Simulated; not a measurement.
Method: DFT PBE, scalar-relativistic, plane waves, PAW. All cells share a 420 eV cutoff and Γ-centred k meshes spaced about 0.3 Å⁻¹ or finer (0.25 for metals, 2π included). No spin polarisation.

All energies are static (0 K, no zero-point motion).

Compare these two cells of ZrH5, each relaxed at this level.

1. Space group P6/mmm (No. 191), hexagonal, a = 3.280 Å, c = 4.116 Å. Around Zr lie 14 H at 2.06–2.12 Å; H on a site of symmetry 3m has 4 H at 1.89–1.92 Å, 3 Zr at 2.12 Å and 4 H at 2.19–2.20 Å; H on a site of symmetry 6/mmm is surrounded by 2 Zr at 2.06 Å and 12 H at 2.19 Å.

2. Space group Cm (No. 8), monoclinic, a = 3.459 Å, b = 5.655 Å, c = 4.132 Å, β = 90.3°. Around Zr lie 12 H at 2.01–2.18 Å and 2 H at 2.62 Å; H on a site of symmetry 1 has 1 H at 1.83 Å, 3 H at 1.96–1.99 Å, 3 Zr at 2.05–2.12 Å and 5 H at 2.26–2.37 Å; H on a site of symmetry m has 2 Zr at 2.01–2.12 Å, 4 H at 2.03 Å, 6 H at 2.29–2.34 Å and 2 H at 2.53 Å; H on a second site of symmetry 1 is surrounded by 1 H at 0.96 Å, 1 H at 1.96 Å, 2 H at 2.03 Å, 2 Zr at 2.11–2.18 Å, 1 H at 2.26 Å, 1 H at 2.37 Å, 3 H at 2.53–2.55 Å, 1 H at 2.62 Å and 1 Zr at 2.62 Å.

Question: Which is lower in energy, and by how much?

Answer: Cell 1 is lower, by 6 meV/atom. Cell 1 has space group P6/mmm (No. 191), 6.4 Å³/atom and no gap on its mesh; cell 2 has space group Cm (No. 8), 6.7 Å³/atom and no gap. Counting H atoms around Zr (those within 1.25 times the shortest such distance or 1.15 times the sum of covalent radii), cell 1 has Zr 14 and cell 2 has Zr 12. The denser one is the lower, and pressure would at first widen the difference. Both come from trial cells of a structure search, whose lowest cell (P-3m1, 13.0 Å³/atom) lies 130 meV/atom below the lower of the two.

For metals, differences of a few meV/atom aren't resolved. With hydrogen, zero-point motion can shift such differences by 10 meV/atom or more. Trial moments fell under 0.15 μB along the way in P6/mmm and Cm; another start might hold them. Cells relaxed within their symmetry can be saddle points. Some structure types and database cells were kept out of the candidates from the start, so a known form may be missing.

Wall times, where recorded: PBE single point (2 runs, 6 atoms), 7.4 to 23 s each; PBE cell relaxation (3 runs, 6 to 12 atoms), 45 s to 4.6 min each. They ran on one thread of Intel Xeon at 2.5 GHz (Skylake/Cascade Lake). Launch command: `dft run input.yaml --threads 1 --pin off --max-ram 2560MiB --backend cpu --events-out ev --progress --plain --runs-dir out`. This isn't a like-for-like benchmark. The hosts were shared, so the times are rough. The program was a development build.
